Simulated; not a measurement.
The elements of this relaxed trial crystal are hidden behind letters.

```
lattice vectors (Å)
   6.2022    0.0000    0.0000
   0.0000    6.2022    0.0000
   0.0000    0.0000    6.2022
fractional positions
X 0.5000 0.0000 0.0000
X 0.0000 0.5000 0.0000
X 0.0000 0.0000 0.5000
Z 0.0000 0.5000 0.5000
Z 0.5000 0.0000 0.5000
Z 0.5000 0.5000 0.0000
Z 0.0000 0.0000 0.0000
Z 0.5000 0.5000 0.5000
```

Level of theory: DFT PBE, scalar-relativistic, plane waves, PAW. The final run on the 8-atom cell used 420 eV, a Γ-centred 6×6×6 mesh, 0.10 eV smearing and no spin polarisation.

```
Space group                              : Pm-3m (No. 221)
Conventional cell                        : a = 6.202 Å
Volume per atom                          : 29.82 Å³
Density                                  : 6.79 g/cm³
Energy over the elements                 : −0.20 eV/atom
Gap on the 6×6×6 mesh of the 8-atom cell : 0 eV (a metal)
```

Energies are uncorrected and count from the elements' standard states at the same level.

Question: X is a d-block element of period 5 and Z is a p-block element of period 5. Which elements are they?

Answer: X = Cd, Z = Te, so the formula is Cd3Te5. Density times volume gives a mean mass of 6.79 × 29.82/1.6605 = 121.9 u per atom, and this set has 121.9 u. Among the elements that the hints allow, noble gases aside, only these give it. Cd is surrounded by 6 Te at 3.10 Å; Te on a site of symmetry 4/mmm has 2 Te at 3.10 Å and 4 Cd at 3.10 Å; Te on a site of symmetry m-3m has 6 Cd at 3.10 Å; 1 more site not described.

These runs have no spin–orbit coupling, which can matter for Te. A later test with randomly moved atoms came back to the same energy, though modes that don't fit the test's cell weren't probed.

Cost: of two of the runs behind this (PBE cell relaxation; inputs of 8 atoms), the shorter took 32 s of wall time and the longer 2.2 min, on one thread of Arm Neoverse V2. Launch command: `dft run input.yaml --threads 1 --pin off --max-ram 2560MiB --backend cpu --events-out ev --progress --plain --runs-dir out`. The hosts were shared, so the times are rough. The program was a development build.
